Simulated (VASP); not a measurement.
Crystal: AlGaN2.

```
Al Ga N
1.0
     3.36955    0.00000    0.00000
    -1.68477    2.91811    0.00000
     0.00000    0.00000   11.91847
Al Ga N
2 2 4
Direct
  0.33333 0.66667 0.25000
  0.66667 0.33333 0.75000
  0.00000 0.00000 0.00000
  0.00000 0.00000 0.50000
  0.33333 0.66667 0.08340
  0.66667 0.33333 0.58340
  0.33333 0.66667 0.41660
  0.66667 0.33333 0.91660
```

The cell was built by a generator and needn't be a form met in nature.

```yaml
Program: VASP 6.6.1
Task: relaxation of cell and atoms
Functional: PBE
Potentials_or_basis: VASP PAW PBE potentials, release 64 (Al, Ga_d, N)
Cutoff: 520 eV
k_mesh: 5 × 5 × 2
Occupations: gaussian, width 0.15 eV
Spin: no spin polarisation
```

At the start: pressure -17.2 GPa; volume 14.65 Å³/atom.

Task: How do energy, volume and symmetry change on relaxing?

Result: Over 10 steps the energy falls by 232.6 meV/atom and the volume is 12.52 Å³/atom (-14.5 %); space group P6_3/mmc (No. 194, to 0.05 Å).

Step by step:
| step | energy change (eV) | largest force (eV/Å) | pressure (GPa) | volume (Å³) |
| --- | --- | --- | --- | --- |
| 1 | 0.0000 | 2.3106 | -17.24 | 117.19 |
| 2 | -0.1091 | 4.0372 | 28.04 | 92.05 |
| 3 | -1.7265 | 0.8983 | -1.12 | 102.51 |
| 4 | -1.7332 | 0.7810 | -0.29 | 101.98 |
| 5 | -1.7340 | 0.6914 | 0.32 | 101.63 |
| 6 | -1.8295 | 0.0164 | 0.16 | 101.25 |
| 7 | -1.8396 | 0.3260 | 0.40 | 101.08 |
| 8 | -1.8376 | 0.2212 | -2.48 | 101.36 |
| 9 | -1.8566 | 0.0221 | -1.05 | 101.22 |
| 10 | -1.8605 | 0.0173 | 0.04 | 100.17 |

Final structure:
```
Al Ga N
1.0
     3.22012    0.00000    0.00000
    -1.61006    2.78871    0.00000
     0.00000    0.00000   11.15440
Al Ga N
2 2 4
Cartesian
  0.0000 1.8591 2.7886
  1.6101 0.9296 8.3658
  -1.6101 2.7887 11.1544
  -1.6101 2.7887 5.5772
  0.0000 1.8591 1.0338
  1.6101 0.9296 6.6110
  0.0000 1.8591 4.5434
  1.6101 0.9296 10.1206
```

Caveat: the k mesh is coarse (spacing up to 0.43 Å⁻¹), so the values aren't converged.

Time and hardware: the PBE cell relaxation behind this (8 atoms in its input) took 29 s (wall time) on 4 MPI ranks of Intel Xeon 6975P-C (Granite Rapids). Launch command: `mpirun -np 4 vasp_std > vasp.out`. The host was shared with other jobs, which can slow a run.
